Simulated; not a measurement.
**Relaxation: CaPt2**

input.yaml:

```yaml
crystal:
  lattice:
    - [0.0, 2.959647, 2.959647]
    - [2.959647, 0.0, 2.959647]
    - [2.959647, 2.959647, 0.0]
  atoms:
    - { symbol: Ca, position: [0.0, 0.0, 0.0] }
    - { symbol: Pt, position: [0.25, 0.25, 0.25] }
    - { symbol: Pt, position: [0.75, 0.75, 0.75] }
  symmetry: { tolerance: 0.0003 }
kpoints:
  mp_grid: { grid: [10, 10, 10], shift: [0, 0, 0] }
magnetization:
  spin_polarized: false
scf:
  occupations: { method: fermi_dirac }
  lower_state_search: "off"
hamiltonian:
  pseudopotentials: { kind: paw }
  xc: pbe
basis:
  ecutwfc: 420
  fft_grid_basis: typed
relax:
  max_steps: 40
  cell: { p_target: 0.0 }
output:
  forces: true
  stress: true
  eigenvalues: true
  bader: true
  populations: true
  elf: true
  write_potential: true
  volumetric_format: npy
  dos:
    e_range: [-12, 8]
    de: 0.05
    projected: { site_lists: { Ca: [Ca], Pt: [Pt] } }
  write_density: true
checkpoint:
  read: saved_state
```

Launch command:

```bash
dft run input.yaml --threads 2 --pin off --max-ram 3584MiB --backend cpu --events-out ev --progress --plain --runs-dir out
```

Origin of the cell: a known structure type with other elements, at an estimated volume, so it need not be a known compound.

The smearing width isn't typed, so it takes its default of 0.1 eV.

The saved state is a converged single point of the same cell.

Steps («new basis» is an SCF on plane waves selected anew at the same cell):

```tsv
step	ΔF (meV/atom)	max force component (eV/Å)	P (GPa)	volume (Å³)	SCF iterations	step was
1	0.0	0.000	30.59	51.85	5	accepted
2	-304.4	0.000	8.89	59.81	6	accepted
3	-350.2	0.000	2.55	63.81	6	accepted
4	-355.3	0.000	0.34	65.58	5	accepted
5	-355.4	0.000	0.00	65.87	5	accepted
6	-357.8	0.000	0.27	65.87	7	new basis
7	-357.9	0.000	0.02	66.10	5	accepted
8	-357.9	0.000	0.02	66.10	4	new basis
```

The starting structure.

Space group Fm-3m (No. 225); the run's cell has a = 4.186 Å, b = 4.186 Å, c = 4.186 Å, α = 60.00°, β = 60.00°, γ = 60.00°. Shortest distances: Ca–Pt 2.56 Å, Pt–Pt 2.96 Å.

The relaxed structure.

Space group Fm-3m (No. 225); the run's cell has a = 4.538 Å, b = 4.538 Å, c = 4.538 Å, α = 60.00°, β = 60.00°, γ = 60.00°. Shortest distances: Ca–Pt 2.78 Å, Pt–Pt 3.21 Å.

```xyz
3
Lattice="0.0000 3.2092 3.2092 3.2092 0.0000 3.2092 3.2092 3.2092 0.0000" Properties=species:S:1:pos:R:3 pbc="T T T"
Ca    0.0000    0.0000    0.0000
Pt    1.6046    1.6046    1.6046
Pt    4.8138    4.8138    4.8138
```

| Item | Value |
| --- | --- |
| Free energy lowered by | 357.9 meV/atom |
| Volume change | 27.49 % |
| Final pressure | 0.02 GPa |
| Relaxation steps listed | 8 |
| Gap on the mesh | none (metal) |

Caveats: no moments, though an odd count or open d shells may carry them; no spin-orbit coupling, though heavy elements are present; the relaxation held the start's symmetry, so the end may be a saddle point.

Time: 20 s on 2 threads of Arm Neoverse V2, with other jobs on the host, peak memory 0.4 GiB, from a saved density.
